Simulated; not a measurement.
Below is a relaxed structure of Bi4Se3. The cell was found from a structure generator's guess, not taken from experiment.

Computed with DFT PBE, scalar-relativistic, plane waves, PAW. Cutoff 420 eV, Γ-centred mesh, Gaussian smearing, no spin polarisation.

```
CELL_PARAMETERS angstrom
-3.67268 3.67268 3.67268
3.67268 -3.67268 3.67268
3.67268 3.67268 -3.67268
ATOMIC_POSITIONS crystal
Bi 0.50000 0.50000 0.50000
Bi 0.00000 0.00000 0.50000
Bi 0.00000 0.50000 0.00000
Bi 0.50000 0.00000 0.00000
Se 0.00000 0.50000 0.50000
Se 0.50000 0.00000 0.50000
Se 0.50000 0.50000 0.00000
```

The zero of energy is the elements' standard structures at the same level; no fitted shifts are applied.

Q: What space group does it have?

A: Im-3m (No. 229). Conventional cell: a = 7.345 Å. Bi has 6 Se at 3.18 Å and 6 Bi at 3.67 Å; Se has 8 Bi at 3.18 Å and 4 Se at 3.67 Å.

Q: How far does it lie from the elements in energy?

A: +0.03 eV/atom. The formation energy is too near zero to say whether this cell lies below the elements.

Q: Is it a metal?

A: Yes, bands cross the Fermi level on the 8×8×8 mesh.

The last run used an 8×8×8 mesh for its 7-atom cell and Gaussian smearing of 0.10 eV. For metals, differences of a few meV/atom aren't resolved. These runs have no spin–orbit coupling, which can matter for Bi. The reference form of Se is held partly by dispersion forces, which this level lacks. Symmetry constrained the relaxation, so the result can be a saddle point. Another cell of Bi4Se3 relaxed alike, in Pm-3m, lies 50 meV/atom lower, so this cell isn't the stable form at this level.

Wall time of the runs with 7 atoms in the input, where recorded: PBE single point, 6.2 s; PBE cell relaxation (3 runs), 29 to 86 s each. They ran on one thread of Arm Neoverse V2. Launch command: `dft run input.yaml --threads 1 --pin off --max-ram 2560MiB --backend cpu --events-out ev --progress --plain --runs-dir out`. The times give a sense of scale, and aren't a controlled comparison. The hosts were shared, and the program was a development build.
